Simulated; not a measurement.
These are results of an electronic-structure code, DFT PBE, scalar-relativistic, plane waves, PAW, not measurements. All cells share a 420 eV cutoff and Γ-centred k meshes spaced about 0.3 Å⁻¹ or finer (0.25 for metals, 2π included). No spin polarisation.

Relaxed forms of Li4BrF3:

Cell 1.

```cif
data_structure
_symmetry_space_group_name_H-M 'Pmn2_1'
_symmetry_Int_Tables_number 31
_cell_length_a 6.7881
_cell_length_b 5.8707
_cell_length_c 5.3494
_cell_angle_alpha 90.000
_cell_angle_beta 90.000
_cell_angle_gamma 90.000
_cell_volume 213.18
loop_
_atom_site_label
_atom_site_type_symbol
_atom_site_symmetry_multiplicity
_atom_site_Wyckoff_symbol
_atom_site_fract_x
_atom_site_fract_y
_atom_site_fract_z
_atom_site_occupancy
Li1 Li 4 b 0.29240 0.63254 0.84649 1
Li2 Li 2 a 0.00000 0.25445 0.85003 1
Li3 Li 2 a 0.00000 0.85891 0.48146 1
Br1 Br 2 a 0.00000 0.84876 0.99586 1
F1 F 4 b 0.25071 0.65262 0.49791 1
F2 F 2 a 0.00000 0.21086 0.49885 1
```

Cell 2.

```cif
data_structure
_symmetry_space_group_name_H-M 'Amm2'
_symmetry_Int_Tables_number 38
_cell_length_a 3.6607
_cell_length_b 6.9695
_cell_length_c 10.5096
_cell_angle_alpha 90.000
_cell_angle_beta 90.000
_cell_angle_gamma 90.000
_cell_volume 268.14
loop_
_atom_site_label
_atom_site_type_symbol
_atom_site_symmetry_multiplicity
_atom_site_Wyckoff_symbol
_atom_site_fract_x
_atom_site_fract_y
_atom_site_fract_z
_atom_site_occupancy
Li1 Li 2 b 0.50000 0.50000 0.79247 1
Li2 Li 2 b 0.50000 0.50000 0.27620 1
Li3 Li 4 d 0.00000 0.71243 0.15903 1
Br1 Br 2 a 0.00000 0.50000 0.95236 1
F1 F 2 a 0.00000 0.50000 0.27008 1
F2 F 4 e 0.50000 0.22222 0.19541 1
```

Cell 3.

```cif
data_structure
_symmetry_space_group_name_H-M 'Pmm2'
_symmetry_Int_Tables_number 25
_cell_length_a 3.5014
_cell_length_b 7.2775
_cell_length_c 4.0445
_cell_angle_alpha 90.000
_cell_angle_beta 90.000
_cell_angle_gamma 90.000
_cell_volume 103.06
loop_
_atom_site_label
_atom_site_type_symbol
_atom_site_symmetry_multiplicity
_atom_site_Wyckoff_symbol
_atom_site_fract_x
_atom_site_fract_y
_atom_site_fract_z
_atom_site_occupancy
Li1 Li 2 g 0.00000 0.19503 0.06278 1
Li2 Li 1 c 0.50000 0.00000 0.54631 1
Li3 Li 1 d 0.50000 0.50000 0.29254 1
Br1 Br 1 b 0.00000 0.50000 0.76868 1
F1 F 2 h 0.50000 0.21040 0.25301 1
F2 F 1 a 0.00000 0.00000 0.76087 1
```

Cell 4.

```cif
data_structure
_symmetry_space_group_name_H-M 'P4/mmm'
_symmetry_Int_Tables_number 123
_cell_length_a 5.4502
_cell_length_b 5.4502
_cell_length_c 4.0345
_cell_angle_alpha 90.000
_cell_angle_beta 90.000
_cell_angle_gamma 90.000
_cell_volume 119.84
loop_
_atom_site_label
_atom_site_type_symbol
_atom_site_symmetry_multiplicity
_atom_site_Wyckoff_symbol
_atom_site_fract_x
_atom_site_fract_y
_atom_site_fract_z
_atom_site_occupancy
Li1 Li 4 j 0.76000 0.76000 0.00000 1
Br1 Br 1 d 0.50000 0.50000 0.50000 1
F1 F 2 f 0.00000 0.50000 0.00000 1
F2 F 1 a 0.00000 0.00000 0.00000 1
```

Their energies and Kohn–Sham gaps, in order of energy:

| row | ΔE (meV/atom) | gap on mesh (eV) |
| --- | --- | --- |
| a | 0 | 5.78 |
| b | 23 | 4.83 |
| c | 37 | 5.35 |
| d | 52 | 4.01 |

**Question.** Which row belongs to which cell?

**Answer.** Row a is cell 1, row b is cell 3, row c is cell 4, row d is cell 2. Counting Br or F atoms around Li (for each partner element, those within 1.25 times its shortest distance or 1.15 times the sum of covalent radii, where it is the nearest in units of that sum or under 1.3; a plus sign parts groups by distance over the sum of covalent radii; a slash parts the counts of unlike sites): cell 1 (Pmn2_1, 13.3 Å³/atom) has Li 4/5; cell 2 (Amm2, 16.8 Å³/atom) has Li 2+2/4; cell 3 (Pmm2, 12.9 Å³/atom) has Li 4/6; cell 4 (P4/mmm, 15.0 Å³/atom) has Li 5.

Gaps are read on each cell's k mesh and can be smaller between its points; Kohn–Sham gaps at this level usually fall short of measured ones. With atoms moved at random, cell 1, cell 3 and cell 4 came back. Cell 2 had no clear such test and can be a saddle point.

Wall times, where recorded: PBE cell relaxation (4 runs, 8 to 16 atoms), 19 to 70 s each on one thread; PBE phonon run, 3.2 min on 3 threads. They ran on Intel Xeon 6975P-C (Granite Rapids). Launch command of the longest: `dft run input.yaml --threads 3 --pin off --max-ram 7680MiB --backend cpu --events-out ev --progress --plain --runs-dir out`. The times give a sense of scale, and aren't a controlled comparison. The hosts were shared, and the program was a development build.
